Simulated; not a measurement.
Input

```yaml
crystal:
  lattice:
    - [0.0, 2.3350138154, 2.3350138154]
    - [2.3350138154, 0.0, 2.3350138154]
    - [2.3350138154, 2.3350138154, 0.0]
  atoms:
    - { symbol: Ce, position: [0.0, 0.0, 0.0], spin: 1.0, spin_axis: [0, 0, 1] }
hamiltonian:
  xc: r2scan
  pseudopotentials:
    kind: paw_fr
    paw:
      Ce: "pseudopotentials/Ce.paw"
basis:
  ecutwfc: 500
  fft_grid_basis: typed
kpoints:
  mp_grid: { grid: [12, 12, 12], shift: [0, 0, 0] }
magnetization:
  noncollinear: true
  spin_orbit: true
scf:
  occupations: { method: fermi_dirac, width: 0.05 }
```

and its output:

```
band count auto-derived: 32, from the close of a first SCF at 20 (N_el = 12.0; filled up to band 12; 20 by the electrons, moments and atoms)
Engine: dft, x86_64-unknown-linux-gnu
Pseudopotentials: kind: paw_fr
Pseudopotential: Ce, paw_fr, valence charge 12, recommended cutoff 500 eV (meta_gga) 
Functional definition: r2SCAN
  parameter k0 = 0.174
  parameter k1 = 0.065
  parameter a1 = 4.9479
  exchange = r2scan_x(k0 = k0, k1 = k1, a1 = a1)
  correlation = r2scan_c
Crystal: 1 atoms, lattice volume = 25.462 Å³
Basis set: ecut = 500 eV, 645 PW (Γ), exchange–correlation on 100×100×100 points (64 copies of the dense FFT grid, shifted against one another)
Bands: 20, of which v1, the nominal top of the filled ones, is band 12 counted from 1 (11 counted from 0)
Symmetry: 8 space group operations + 8 with time reversal
Magnetic group: BNS 139.537 (UNI 1197), of the structure as read, at distance tolerance 2.9e-5 Å
k-points: 163 of 1728 (time reversal used)
Projection manifold: j_resolved (fully-relativistic pseudo-atomic orbitals)
Non-local potential: Ce, projectors of the file, l = 0: 3, l = 1: 4, l = 2: 4, l = 3: 6
PAW form: soft (Blöchl's): semilocal exchange-correlation on the pseudo side does not see the compensation charge
PAW frozen core: Ce, regenerated for the run's functional (the file was generated under x = pbe(κ = 0.804, μ = 0.2195149727645171), c = pbe(β = 0.06672455060314922))
PAW one-centre angular grid: Ce, 2702 points (default); XC on 224 Gauss nodes
Initial density: superposition of atomic densities (chi_scale 0.1, normalization cell)
Starting moments: Σ|m| = 1 μB on 1 of 1 site
Initial wavefunctions: pseudopotential atomic-orbital guess
Functional: x = r2scan, c = r2scan; τ floored in thin density (d = 2e-4 eV/Å³)
SCF iter   1: F=—  HF=-6578.794551 eV  |F-HF|=—  |Δ(HF+E_count)|=         —  Δρ=2.68e-1  dr2=1.18e1  dr2_τ=4.54e-2  dr2_m=1.80e-1  ethr=3.10e-3  |M|=2.09e-1 ∫|m|=2.10e-1 μB  |m|>n=0.0e0 m-floor=0.0e0 τ_xc=0.0e0  β_m=1.00  ⟨swp⟩=5.6  Hψ=21194  notcnv=0  defer=8
SCF iter   2: F=—  HF=-6575.902317 eV  |F-HF|=—  |Δ(HF+E_count)|=    2.89e0  Δρ=1.82e-1  dr2=5.12e0  dr2_τ=1.23e-1  dr2_m=3.70e-3  ethr=3.10e-3  |M|=5.12e-2 ∫|m|=5.30e-2 μB  |m|>n=0.0e0 m-floor=0.0e0 τ_xc=1.3e-5  β_m=1.00  ⟨swp⟩=6.7  Hψ=10749  notcnv=0  defer=275  κ⁻¹=1.0e0(r=1)
SCF iter   3: F=—  HF=-6577.119676 eV  |F-HF|=—  |Δ(HF+E_count)|=    1.22e0  Δρ=3.48e-1  dr2=2.62e1  dr2_τ=9.51e-2  dr2_m=4.69e-1  ethr=3.10e-3  |M|=6.06e-1 ∫|m|=6.08e-1 μB  |m|>n=0.0e0 m-floor=0.0e0 τ_xc=5.7e-6  β_m=1.00  ⟨swp⟩=12.0  Hψ=23108  notcnv=0  defer=533  κ⁻¹=1.0e-4(r=2)
SCF iter   4: F=—  HF=-6579.922586 eV  |F-HF|=—  |Δ(HF+E_count)|=    2.80e0  Δρ=4.88e-1  dr2=5.14e1  dr2_τ=3.75e0  dr2_m=2.63e0  ethr=3.10e-3  |M|=1.61e0 ∫|m|=1.61e0 μB  |m|>n=0.0e0 m-floor=0.0e0 τ_xc=1.6e-3  β_m=1.00  ⟨swp⟩=10.8  Hψ=14444  notcnv=0  defer=202  κ⁻¹=2.6e-5(r=3)
...
SCF 2 converged in 8 iterations: F = -6575.084626 eV  dr2 = 3.04e-13
SCF converged after 31 iterations (23 of them on 20 bands)
Stability not checked: this state was not tested for a lower state beside it, because the mixer in use, unlike msr1, does not test its closes by its own steps (another_mixer; see scf.mixing.algorithm and scf.lower_state_search)
Magnetization: |M| = 0.0000 μB,  M = (+0.0000, +0.0000, -0.0000) μB
Absolute magnetization: 0.0000 μB (∫|m|, with the PAW one-centre terms)
  site 0: m = (+0.0000, +0.0000, -0.0000) μB, |m| = 0.0000 μB  (R = 1.36 Å)
Free energy (F): -6575.084626 eV
Harris-Foulkes:  -6575.084626 eV  (|F-HF|=4.91e-11)
Internal energy: -6575.071130 eV  (E = F + TS)
E sigma→0 (E₀):  -6575.077878 eV
Entropy (-TS):   -0.013496 eV (-13.496 meV/atom)
Fermi energy:    17.289150 eV
--- Per-component energies (eV) ---
  E_band       = 22.132067
  E_kinetic    = 377.215124
  E_local      = -283.561083  (includes V_loc(G=0)·N_el)
  E_nonlocal   = -46.802735
  E_hartree    = 97.380722
  E_xc         = -221.099064
  E_vxc        = -281.076338  (∫ρ·V_xc dr)
  E_paw        = -5480.418599  (= ΣΔE_a)
  E_vpaw       = 46.369608  (= ΣTr[D̂ρ^β])
  E_aug_tail   = 0.000000  (compensation charges beyond the density's cutoff)
  E_vtau       = 15.226042  (kinetic-family band-sum trace: ∫τ·v_τ [+ j·A + Jᵃ·Aᵃ] dr)
  E_ewald      = -1017.867204
  E_core_change = 0.081709  (= ΣΔE_core)
  E_smearing   = -0.013496  (= −TS)
  E_closure    = 0.000000  (closes the sum)
  Σ components = -6575.084626   (vs F -6575.084626, Δ=0.00e0)
--- Band table (eV; the first three rows and the last of 163) ---
  k-point 0: bands = ["-18.9003", "-18.9003", "-1.5070", "-1.5070", "1.4362", "1.4362", "1.4362", "1.4362", "14.4575", "14.4575", "16.9173", "16.9173", "17.6349", "17.6349", "17.6349", "17.6349", "17.8575", "17.8575", "18.6716", "18.6716", "18.7596", "18.7596", "18.7596", "18.7596", "18.9616", "18.9616", "18.9616", "18.9616", "19.1197", "19.1197", "22.6916", "22.6916"]
  k-point 1: bands = ["-18.8598", "-18.8598", "-1.5958", "-1.5958", "1.2340", "1.2340", "1.4053", "1.4053", "14.7936", "14.7936", "16.8183", "16.8183", "17.6161", "17.6162", "17.6428", "17.6428", "17.8554", "17.8554", "18.4571", "18.4571", "18.5053", "18.5053", "18.7361", "18.7361", "19.0432", "19.0432", "19.3336", "19.3336", "19.4204", "19.4204", "22.5476", "22.5476"]
  k-point 2: bands = ["-18.7470", "-18.7470", "-1.8665", "-1.8665", "0.7586", "0.7586", "1.3225", "1.3225", "15.4600", "15.4600", "16.7699", "16.7699", "17.5472", "17.5472", "17.6684", "17.6684", "17.8702", "17.8702", "18.2335", "18.2335", "18.2999", "18.2999", "18.7361", "18.7361", "19.1726", "19.1726", "19.7214", "19.7214", "19.8489", "19.8489", "22.3964", "22.3964"]
  k-point 162: bands = ["-18.0275", "-18.0275", "-3.3074", "-3.3074", "-0.8340", "-0.8340", "0.1863", "0.1863", "13.9770", "13.9770", "14.6483", "14.6483", "17.9279", "17.9279", "17.9672", "17.9672", "17.9675", "17.9675", "18.2171", "18.2171", "18.2993", "18.2993", "18.3618", "18.3618", "18.3867", "18.3867", "25.3604", "25.3604", "25.6823", "25.6823", "26.4679", "26.4679"]
```

With an open f shell the SCF can settle in more than one state.

Cost: the run behind this took 34 s of wall time on 4 threads (processor not recorded). The program was a development build.
